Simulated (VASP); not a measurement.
## From an unnamed-code input to VASP: MgSe (zincblende)

Unnamed-code input

```yaml
crystal:
  lattice:
    - [0.0, 2.973541485, 2.973541485]
    - [2.973541485, 0.0, 2.973541485]
    - [2.973541485, 2.973541485, 0.0]
  atoms:
    - { symbol: Mg, position: [0.0, 0.0, 0.0] }
    - { symbol: Se, position: [0.25, 0.25, 0.25] }
kpoints:
  mp_grid: { grid: [6, 6, 6] }
  band_path:
    path:
      - [0.0, 0.0, 0.0]
      - [0.5, 0.0, 0.5]
      - [0.5, 0.25, 0.75]
      - [0.375, 0.375, 0.75]
      - [0.5, 0.5, 0.5]
      - [0.625, 0.25, 0.625]
    npoints: 1
hamiltonian:
  xc: pbe0
scf:
  occupations: { method: fixed }
  n_extra_bands: 4
output:
  forces: true
  stress: true
  eigenvalues: true
```

Write VASP inputs for this cell and level of theory.



INCAR, step 1 (PBE orbitals to start from)

```
GGA = PE
SIGMA = 0.01
NELM = 120
ISMEAR = 0
EDIFF = 1E-5
PREC = Accurate
LWAVE = .TRUE.
LREAL = .FALSE.
LCHARG = .FALSE.
ENCUT = 520
NBANDS = 11
LASPH = .TRUE.
```

INCAR, step 2

```
AEXX = 0.25
ISIF = 2
ENCUT = 520
LHFCALC = .TRUE.
EDIFF = 1E-7
LCHARG = .FALSE.
NBANDS = 11
ISTART = 1
LWAVE = .FALSE.
LREAL = .FALSE.
NSW = 0
GGA = PE
IBRION = -1
SIGMA = 0.01
PRECFOCK = Fast
NELM = 120
ISMEAR = 0
ALGO = Normal
PREC = Accurate
HFRCUT = -1
LASPH = .TRUE.
```

KPOINTS

```
KPOINTS created by Atomic Simulation Environment
0
Gamma
6 6 6
0 0 0
```

KPOINTS_OPT

```
special points
6
Reciprocal
0.0000000000 0.0000000000 0.0000000000 1
0.5000000000 0.0000000000 0.5000000000 1
0.5000000000 0.2500000000 0.7500000000 1
0.3750000000 0.3750000000 0.7500000000 1
0.5000000000 0.5000000000 0.5000000000 1
0.6250000000 0.2500000000 0.6250000000 1
```

POSCAR

```
Mg Se
 1.0000000000000000
     0.0000000000000000    2.9735414850465904    2.9735414850465904
     2.9735414850465904    0.0000000000000000    2.9735414850465904
     2.9735414850465904    2.9735414850465904    0.0000000000000000
 Mg  Se
   1   1
Cartesian
  0.0000000000000000  0.0000000000000000 -0.0000000000000000
  1.4867707425232952  1.4867707425232952  1.4867707425232952
```

VASP ran with the recommended PBE PAW datasets (8 valence electrons in the cell). Other inputs would serve too.

```csv
,unnamed code,VASP
gap between bands v and c,4.27 eV,4.26 eV
least direct gap,4.27 eV,4.26 eV
pressure,0.1 GPa,-0.1 GPa
```

Datasets and cutoffs are each program's own. VASP's cell holds 8 valence electrons and the unnamed code's 26. The unnamed code's stress includes a Pulay correction; VASP's doesn't.

Run time: the PBE0 single point behind this (2 atoms in its input) needed 5.5 min on one MPI rank of Intel Xeon 6975P-C. Launch command: `mpirun -np 1 vasp_std`. The host was shared, so the time is rough.
